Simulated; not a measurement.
# KAlH4 — K-39 NMR of the central transition

Cell: a computed structure from the Materials Project (it need not be an observed phase) whose atoms were relaxed with PBE, the cell held.

Space group Pnma (No. 62); a = 8.7681, b = 5.7201, c = 7.2713 Å.

```csv
site,Wyckoff,site symmetry,x,y,z
K,4c,.m.,0.8242,0.7500,0.8352
Al,4c,.m.,0.5703,0.2500,0.8206
H9,8d,1,0.9201,0.9799,0.1876
H17,4c,.m.,0.7178,0.2500,0.9570
H21,4c,.m.,0.0900,0.7500,0.4333
```

One atom of each set is listed.

Method: Kohn–Sham DFT, r2SCAN, plane waves and PAW, scalar-relativistic, 500 eV cutoff, Γ-centred 3×5×4 k-points, Fermi–Dirac smearing 0.02 eV.

K-39 has I = 3/2 and Q = 60.30 mb (Pyykkö 2018); at 21.1 T its Larmor frequency is ν₀ = 42.0 MHz. Only the quadrupole interaction is simulated: positions count from each site's isotropic chemical shift, and J coupling is left out, as are shift anisotropy and dipolar coupling, which fast spinning averages.

Q: Give C_Q, η, the quadrupolar product P_Q = |C_Q|(1 + η²/3)^½, the second-order isotropic shift and the breadth of the pattern (fast magic-angle spinning) for each K site.

A: 

```tsv
site	first shell	C_Q (MHz)	η	P_Q (MHz)	δ_QIS (ppm)	breadth (kHz)
K	10 H at 2.66–3.14 Å	-0.991	0.62	1.05	-15.7	1.53
```

δ_QIS = −(ν_Q²/30ν₀²)[I(I+1) − 3/4](1 + η²/3) × 10⁶ ppm with ν_Q = 3|C_Q|/[2I(2I−1)]; it falls as 1/B₀² in ppm, and the breadth as 1/B₀ in kHz.

The run behind this (24 atoms in its input) took 11 s of wall time on 4 threads of Intel Xeon Platinum 8488C (Sapphire Rapids), with a peak memory of 1.7 GiB. Launch command: `dft run input.yaml --threads 4 --pin off --max-ram 10240MiB --backend cpu --events-out ev --progress --plain --runs-dir out`. The host was shared with other jobs. The program was a development build.
